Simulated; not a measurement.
**Band gap by rung: zincblende alloy of GaAs and InAs (26 of 32 Ga sites exchanged), 64 atoms**

Calculated with an electronic-structure code (PAW, plane waves). The quasirandom cell (share of InAs: 0.812) was relaxed with PBEsol at the single k point (¼, ¼, ¼) without its symmetry partners (volume and atoms (shape held); 11 s on NVIDIA GB300): a = 12.012 Å, b = 12.012 Å, c = 12.012 Å, α = 90.00°, β = 90.00°, γ = 90.00°. Gaps are single points on those atoms at Γ of the supercell, for fixed nuclei.

Measured:

- In0.8Ga0.2As: 0.56 eV at 77 K; direct gap from PL peak energy (Growth and Dark Current Analysis of GaSb- and InP-Based Metamorphic In0.8Ga0.2As Photodetectors, 2023)
- In0.8Ga0.2As: 0.52 eV at 300 K; direct gap from PL peak energy (Growth and Dark Current Analysis of GaSb- and InP-Based Metamorphic In0.8Ga0.2As Photodetectors, 2023)
- In0.8Ga0.2As: 0.55 eV at 77 K; direct gap from PL peak energy (Growth and Dark Current Analysis of GaSb- and InP-Based Metamorphic In0.8Ga0.2As Photodetectors, 2023)
- In0.8Ga0.2As: 0.51 eV at 300 K; direct gap from PL peak energy (Growth and Dark Current Analysis of GaSb- and InP-Based Metamorphic In0.8Ga0.2As Photodetectors, 2023)

Estimate the gaps by PBE, r²SCAN, HSE06, HSE06 with spin–orbit coupling, their order, and how far each misses.

By rung:

```tsv
level of theory	gap (eV)	less 0.56 eV measured (mean at the lowest temperature)	wall time, shared host
PBE	no gap	-0.56	4.1 s on NVIDIA GB300
r²SCAN	0.21	-0.35	5.2 s on NVIDIA GB300
HSE06	0.57	0.01	50 s on NVIDIA GB300
HSE06 with spin–orbit coupling	0.45	-0.11	7.9 min on NVIDIA GB300
```

HSE06: nearest, off by 0.01 eV. «No gap» counts as zero, though the bands may be inverted, so that miss is a lower bound. HSE06 lacks spin–orbit coupling, which lowers this gap, so it gains from a cancellation.

Only the rung that names it holds spin–orbit coupling. Temperature, zero-point motion and excitons are missing from all rungs, the cell holds one arrangement of the atoms, and its composition can differ a little from the sample's, whose structure and strain the source doesn't always state; a miss isn't the functional's alone.
